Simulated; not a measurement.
Ca, A15: geometry optimisation

Level of theory: DFT, LDA (PW92), plane waves (420 eV) with PAW, scalar-relativistic. (PAW data from PBE, frozen cores regenerated.)

k-point mesh 4×4×4, Fermi-Dirac smearing 0.1 eV, no spin polarisation. Cell and atoms relax.

Starting structure:

```yaml
crystal:
  lattice:
    - [7.0409427952, 0.0, 0.0]
    - [0.0, 7.0409427952, 0.0]
    - [0.0, 0.0, 7.0409427952]
  atoms:
    - { symbol: Ca, position: [0.0, 0.0, 0.0] }
    - { symbol: Ca, position: [0.5, 0.5, 0.5] }
    - { symbol: Ca, position: [0.25, 0.0, 0.5] }
    - { symbol: Ca, position: [0.75, 0.0, 0.5] }
    - { symbol: Ca, position: [0.5, 0.25, 0.0] }
    - { symbol: Ca, position: [0.5, 0.75, 0.0] }
    - { symbol: Ca, position: [0.0, 0.5, 0.25] }
    - { symbol: Ca, position: [0.0, 0.5, 0.75] }
hamiltonian:
  xc: lda
  pseudopotentials:
    kind: paw
    paw:
      Ca: "pseudopotentials/Ca.paw"
basis:
  ecutwfc: 420
  fft_grid_basis: typed
kpoints:
  mp_grid: { grid: [4, 4, 4], shift: [0, 0, 0] }
magnetization:
  spin_polarized: false
scf:
  occupations: { method: fermi_dirac, width: 0.1 }
relax:
  max_steps: 60
  f_tol: 0.01
  cell: {}
```

Task: The pressure at the start is -2.0 GPa. By how much does the volume change?

Result: From 43.63 to 38.35 Å³ per atom, -12.1 %. The final cell has a = 6.745 Å.

Task: How much energy does the relaxation gain?

Result: 35.9 meV per atom.

The run behind this (8 atoms in its input) needed 35 s of wall time on 2 threads (processor not recorded). The program was a development build.
